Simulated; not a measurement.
The base level is the program, DFT PBE, scalar-relativistic, plane waves, PAW. All cells share a 420 eV cutoff and Γ-centred k meshes spaced about 0.3 Å⁻¹ or finer (0.25 for metals, 2π included). No spin polarisation.

Structures of W2CN4, relaxed with PBE:

#1.

```
W C N
1.0
     2.95812    0.00000    0.00000
    -1.47906    2.56181    0.00000
     0.00000    0.00000   10.96165
W C N
2 1 4
Direct
  0.33333 0.66667 0.75169
  0.33333 0.66667 0.24831
  0.00000 0.00000 0.00000
  0.00000 0.00000 0.65626
  0.00000 0.00000 0.88549
  0.00000 0.00000 0.11451
  0.00000 0.00000 0.34375
```

#2.

```
W C N
1.0
     0.00000    3.97080    3.97080
     3.97080    0.00000    3.97080
     3.97080    3.97080    0.00000
W C N
4 2 8
Direct
  0.12500 0.62500 0.12500
  0.12500 0.12500 0.62500
  0.62500 0.12500 0.12500
  0.12500 0.12500 0.12500
  0.50000 0.50000 0.50000
  0.75000 0.75000 0.75000
  0.39075 0.39075 0.82776
  0.39075 0.82776 0.39075
  0.82776 0.39075 0.39075
  0.39075 0.39075 0.39075
  0.85925 0.42224 0.85925
  0.85925 0.85925 0.42224
  0.85925 0.85925 0.85925
  0.42224 0.85925 0.85925
```

With PBE the energies per atom relative to #1 are: #2 −133 meV.

Question: What do the differences become with r2SCAN (500 eV) at these PBE geometries?

Answer: The order stays #2 < #1.

```csv
cell,group,"coarse PBE screen (meV/atom, to 10)","PBE, fine mesh (meV/atom)",r2SCAN at the PBE cell (meV/atom),r2SCAN pressure (GPa),gap PBE (eV),gap r2SCAN (eV)
#1,P-6m2,0,0,0,-4.6,0.00,0.00
#2,Fd-3m,-140,-133,-141,-6.0,0.00,0.00
```

Energies count from #1, gaps are read on the mesh, and pressure is positive in compression.

Even the lowest cell shown lies +0.04 eV/atom against the elements' standard structures at this level. Weakly bound directions are ill-defined at this level, which has no dispersion term (P-6m2), and this can change margins and order among such cells. Spin–orbit coupling, which can matter for W, is left out. The zero gap of P-6m2 may come from the functional, which often closes small gaps, or the cell may be a true semimetal. Cells relaxed within their symmetry can be saddle points.

Wall time of the runs, where recorded: r2SCAN single point (2 runs, 7 to 14 atoms), 31 to 32 s each on one thread; PBE cell relaxation (2 runs, 7 to 14 atoms), 75 s to 6.4 min each on one thread; PBE phonon run, 5 min on 3 threads. They ran on AMD EPYC 7R43 (Zen 3). Launch command of the longest: `dft run input.yaml --threads 1 --pin off --max-ram 2560MiB --backend cpu --events-out ev --progress --plain --runs-dir out`. Each time covers all that its run computed. The hosts were shared, so the times are rough. The program was a development build.
